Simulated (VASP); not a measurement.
A run of VASP 6.6.1:

The input INCAR:

```
ALGO = Normal ; EDIFF = 1E-6
ENCUT = 520 ; GGA = RE
ISIF = 2 ; ISMEAR = 1
LASPH = True ; LCHARG = True
LELF = True ; LREAL = False
LVHAR = True ; LWAVE = False
NBANDS = 23 ; NELM = 100
PREC = Accurate ; SIGMA = 0.001
```

KPOINTS

```
k-points
0
Gamma
  3 3 3
```

The input POSCAR:

```
CdTe3
1.0
    6.1936972300     -0.0429572000     -0.0123276500
   -0.0429572000      6.0873698800     -0.0781222900
   -0.0123276500     -0.0781222900      6.1295253200
Cd Te
1 3
Direct
    0.9403000000      0.0057360000      0.9682970000
    0.4635290000      0.9906900000      0.5147890000
    0.0070290000      0.5278210000      0.5335050000
    0.5216330000      0.5091430000      0.9694100000
```

Potentials or basis: VASP PAW PBE potentials, release 64 (Cd, Te).

Command:

```console
$ cat potpaw_PBE.64/Cd/POTCAR potpaw_PBE.64/Te/POTCAR > POTCAR
$ mpirun -np 1 vasp_std > vasp.out
```

Hardware: 1 thread of AMD EPYC 7R43 64-Core Processor (Zen 3), on a shared host.

Task: How long does it take, and how much memory?

Result: Run time: 70 s on 1 thread of AMD EPYC 7R43 64-Core Processor (Zen 3), with other jobs on the host, peak memory 0.31 GiB. Counts: scf iterations 18, k points 14.
